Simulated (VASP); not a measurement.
Write the native input for VASP 6.6.1 that does the following.

| Item | Value |
| --- | --- |
| Task | single point |
| Functional | PBE |
| Potentials or basis | VASP PAW PBE potentials, release 64 (Cs_sv, H) |
| Cutoff | 520 eV |
| k mesh | 6 × 6 × 6 |
| Occupations | fermi-dirac, width 0.02 eV |
| Spin | no spin polarisation |
| Dipole correction | no |
| Further INCAR settings | ALGO = Normal; EDIFF = 1e-06; NBANDS = 12 |

The structure of CsH lies in POSCAR:

```
CsH
1.0
    0.0000000000      3.6108649315      3.6108649315
    3.6108649315      0.0000000000      3.6108649315
    3.6108649315      3.6108649315      0.0000000000
Cs H
1 1
Direct
    0.0000000000      0.0000000000      0.0000000000
    0.2500000000      0.2500000000      0.2500000000
```

The cell was built by a generator and needn't be a form met in nature.

The cell isn't the ideal one: hydrostatic strain +3.3%.

These files were run (other wordings do the same):

INCAR

```
ALGO     = Normal         # electronic algorithm
EDIFF    = 1E-6           # SCF threshold, eV
ENCUT    = 520            # plane-wave cutoff, eV
GGA      = PE             # functional
ISIF     = 2              # what is computed and relaxed
ISMEAR   = -1             # smearing method
LASPH    = T              # aspherical terms in the spheres
LCHARG   = F              # write CHGCAR
LREAL    = F              # projectors in reciprocal space
LWAVE    = F              # write WAVECAR
NBANDS   = 12             # bands
NELM     = 100            # most SCF steps
PREC     = Accurate       # precision mode
SIGMA    = 0.02           # smearing width, eV
```

KPOINTS

```
k-points
0
Gamma
  6 6 6
```

Potentials or basis: VASP PAW PBE potentials, release 64 (Cs_sv, H).

Launch:

```sh
$ cat potpaw_PBE.64/Cs_sv/POTCAR potpaw_PBE.64/H/POTCAR > POTCAR
$ mpirun -np 1 vasp_std > vasp.out
```

It gave:

| Property | Result |
| --- | --- |
| Pressure | -0.5 GPa |
| Band gap on the k mesh | 2.92 eV, indirect (least direct gap 2.93 eV) |

Caveat: spin-orbit coupling is left out, which moves the levels of the heavy elements.

It took 16 s on 1 thread of Intel(R) Xeon(R) 6975P-C (Granite Rapids), with other jobs on the host, peak memory 0.23 GiB.
